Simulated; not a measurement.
# Equation of state of caesium, dhcp

The calculation used DFT, r2SCAN, plane waves (500 eV) with PAW, scalar-relativistic. The PAW files were generated under PBE, with cores re-solved for the functional.

The cell is scaled uniformly from the relaxed one, with fractional coordinates and shape fixed. Energies are extrapolated to zero smearing, pressures are those at the given smearing. Magnetic state: spin not included.

```csv
V (Å³/atom),E − E₀ (meV/atom),P (GPa)
109.149,13.5,0.29
114.110,5.9,0.18
119.071,1.6,0.09
124.033,0.0,0.01
128.994,0.8,-0.06
133.955,3.5,-0.11
138.917,7.8,-0.16
```

Task: Fit a third-order Birch-Murnaghan equation.

Result: V₀ = 124.79 Å³/atom, B₀ = 1.8 GPa, B₀′ = 3.3.

Run times: 7 timed runs behind this (r2SCAN equation of state) took 49 to 75 s of wall time each (median 66 s), on one thread of Intel Xeon Platinum 8259CL (Skylake/Cascade Lake). Shared hosts; development build.
